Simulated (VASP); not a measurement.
Wanted: the native input for a VASP 6.6.1 run.

| Item | Value |
| --- | --- |
| Task | single point |
| Functional | PBE |
| Potentials or basis | VASP PAW PBE potentials, release 64 (Mo_sv, Se) |
| Cutoff | 520 eV |
| k mesh | 2 × 2 × 1 |
| Occupations | fermi-dirac, width 0.05 eV |
| Spin | no spin polarisation |
| Dipole correction | no |
| Further INCAR settings | ALGO = Fast; EDIFF = 1e-06; NBANDS = 67 |

The structure of Mo4Se9 lies in POSCAR:

```
Mo4Se9
1.0
    6.6400000000      0.0000000000      0.0000000000
   -3.3200000000      5.7504090000      0.0000000000
    0.0000000000      0.0000000000     15.1500000000
Mo Se
4 9
Direct
    0.0140424722      0.0293337396      0.1665766997
    0.0143478305      0.5189926490      0.1653874587
    0.5080704247      0.0224712712      0.1668936634
    0.5079663179      0.5213516117      0.1677045545
    0.3418635136      0.1895089549      0.2781251485
    0.3442922258      0.1914955962      0.0562000000
    0.3412910085      0.6882753905      0.2772747195
    0.3456734641      0.6900312656      0.0559980198
    0.8424955339      0.1898374533      0.2770906931
    0.8400899763      0.1868239285      0.0555570957
    0.8568358329      0.6930430514      0.2747700330
    0.8444608918      0.6900549161      0.0588716832
   -0.0175264767     -0.2827047607      0.4173719472
```

The cell was built by a generator and needn't be a form met in nature.

These files were run (other wordings do the same):

INCAR

```
PREC = Accurate
ENCUT = 520
EDIFF = 1E-6
ISMEAR = -1
SIGMA = 0.05
LREAL = False
LASPH = True
NELM = 100
ALGO = Fast
ISIF = 2
LWAVE = False
LCHARG = True
GGA = PE
LELF = True
LVHAR = True
NBANDS = 67
```

KPOINTS

```
Automatic mesh
0
Gamma
  2 2 1
```

Potentials or basis: VASP PAW PBE potentials, release 64 (Mo_sv, Se).

Command:

```sh
$ cat potpaw_PBE.64/Mo_sv/POTCAR potpaw_PBE.64/Se/POTCAR > POTCAR
$ mpirun -np 1 vasp_std > vasp.out
```

Results of the run:

The largest force is 0.555 eV/Å and the band gap on the k mesh is 0.91 eV, indirect (least direct gap 1.03 eV).

Caveat: the k mesh is coarse (spacing up to 0.55 Å⁻¹), so the values aren't converged.

It took 8 min on 1 thread of Intel(R) Xeon(R) Platinum 8488C (Sapphire Rapids), with other jobs on the host, peak memory 0.66 GiB.
